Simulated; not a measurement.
An input:

```yaml
crystal:
  lattice:
    - [0.0, 2.0886530869, 2.0886530869]
    - [2.0886530869, 0.0, 2.0886530869]
    - [2.0886530869, 2.0886530869, 0.0]
  atoms:
    - { symbol: Au, position: [0.0, 0.0, 0.0] }
hamiltonian:
  xc: r2scan
  pseudopotentials:
    kind: paw
    paw:
      Au: "pseudopotentials/Au.paw"
basis:
  ecutwfc: 500
  fft_grid_basis: typed
kpoints:
  mp_grid: { grid: [22, 22, 22], shift: [0, 0, 0] }
magnetization:
  spin_polarized: false
scf:
  occupations: { method: fermi_dirac, width: 0.1 }
output:
  stress: true
```

Terminal output

```
Engine: dft, x86_64-unknown-linux-gnu
Pseudopotentials: kind: paw
Pseudopotential: Au, paw, valence charge 19, recommended cutoff 500 eV (meta_gga) 
Functional definition: r2SCAN
  parameter k0 = 0.174
  parameter k1 = 0.065
  parameter a1 = 4.9479
  exchange = r2scan_x(k0 = k0, k1 = k1, a1 = a1)
  correlation = r2scan_c
Crystal: 1 atoms, lattice volume = 18.223 Å³
Basis set: ecut = 500 eV, 459 PW (Γ), exchange–correlation on 96×96×96 points (64 copies of the dense FFT grid, shifted against one another)
Bands: 14, of which v1, the nominal top of the filled ones, is band 10 counted from 1 (9 counted from 0)
Symmetry: 48 space group operations
Space group: Fm-3m (ITA 225), of the structure as read, at distance tolerance 2.6e-5 Å
k-points: 328 of 10648
Non-local potential: Au, projectors of the file, l = 0: 3, l = 1: 2, l = 2: 2, l = 3: 1
PAW form: soft (Blöchl's): semilocal exchange-correlation on the pseudo side does not see the compensation charge
PAW frozen core: Au, regenerated for the run's functional (the file was generated under x = pbe(κ = 0.804, μ = 0.2195149727645171), c = pbe(β = 0.06672455060314922))
PAW one-centre angular grid: Au, 590 points (default); XC on 160 Gauss nodes
Initial density: superposition of atomic densities (neutral atoms: chi_scale 0, normalization atom), corrected by the library's trained network
Initial wavefunctions: pseudopotential atomic-orbital guess
Functional: x = r2scan, c = r2scan; τ floored in thin density (d = 2e-4 eV/Å³)
SCF iter   1: F=—  HF=-13163.509939 eV  |F-HF|=—  |Δ(HF+E_count)|=         —  Δρ=1.48e-2  dr2=4.17e-2  dr2_τ=2.67e-3  ethr=1.77e-3  ⟨swp⟩=4.8  Hψ=23738  notcnv=0
SCF iter   2: F=—  HF=-13163.500748 eV  |F-HF|=—  |Δ(HF+E_count)|=   9.19e-3  Δρ=5.68e-3  dr2=5.65e-3  dr2_τ=1.12e-3  ethr=2.20e-4  ⟨swp⟩=1.1  Hψ=7269  notcnv=0  defer=3
SCF iter   3: F=—  HF=-13163.501239 eV  |F-HF|=—  |Δ(HF+E_count)|=   4.91e-4  Δρ=1.50e-3  dr2=3.08e-4  dr2_τ=1.83e-5  ethr=2.97e-5  ⟨swp⟩=2.2  Hψ=5911  notcnv=0  defer=3
SCF iter   4: F=—  HF=-13163.501385 eV  |F-HF|=—  |Δ(HF+E_count)|=   1.46e-4  Δρ=4.75e-4  dr2=4.06e-5  dr2_τ=2.50e-6  ethr=1.62e-6  ⟨swp⟩=2.0  Hψ=7681  notcnv=0  defer=3
SCF iter   5: F=—  HF=-13163.501382 eV  |F-HF|=—  |Δ(HF+E_count)|=   3.40e-6  Δρ=5.17e-5  dr2=4.46e-7  dr2_τ=1.32e-8  ethr=2.14e-7  ⟨swp⟩=2.2  Hψ=6129  notcnv=0  defer=3
SCF iter   6: F=-13163.501382 eV  HF=-13163.501382 eV  |F-HF|=7.30e-9  |Δ(HF+E_count)|=   3.15e-8  Δρ=8.47e-6  dr2=1.24e-8  dr2_τ=3.22e-10  ethr=5.26e-10  ⟨swp⟩=4.1  Hψ=13977  notcnv=0
SCF 1 converged in 6 iterations: F = -13163.501382 eV  dr2 = 1.24e-8
SCF converged after 6 iterations
Free energy (F): -13163.501382 eV
Harris-Foulkes:  -13163.501382 eV  (|F-HF|=7.30e-9)
Internal energy: -13163.493322 eV  (E = F + TS)
E sigma→0 (E₀):  -13163.497352 eV
Entropy (-TS):   -0.008059 eV (-8.059 meV/atom)
Fermi energy:    18.716174 eV
--- Per-component energies (eV) ---
  E_band       = -254.741088
  E_kinetic    = 604.566428
  E_local      = -1809.890599  (includes V_loc(G=0)·N_el)
  E_nonlocal   = 76.103736
  E_hartree    = 767.507565
  E_xc         = -217.545354
  E_vxc        = -305.942660  (∫ρ·V_xc dr)
  E_paw        = -9731.340596  (= ΣΔE_a)
  E_vpaw       = -375.498596  (= ΣTr[D̂ρ^β])
  E_aug_tail   = 0.000682  (compensation charges beyond the density's cutoff)
  E_vtau       = 20.898860  (kinetic-family band-sum trace: ∫τ·v_τ [+ j·A + Jᵃ·Aᵃ] dr)
  E_ewald      = -2852.718862
  E_core_change = -0.176324  (= ΣΔE_core)
  E_smearing   = -0.008059  (= −TS)
  E_closure    = 0.000000  (closes the sum)
  Σ components = -13163.501382   (vs F -13163.501382, Δ=0.00e0)
--- Stress (GPa, compression-positive) ---
       -5.224743       0.000000       0.000000
       -0.000000      -5.224743      -0.000000
       -0.000000       0.000000      -5.224743
  P = ⅓ Tr σ = -5.2247 GPa (-52.247 kbar)
```

Run time: the r2SCAN equation of state behind this took 10 s on one thread (processor not recorded). The program was a development build.
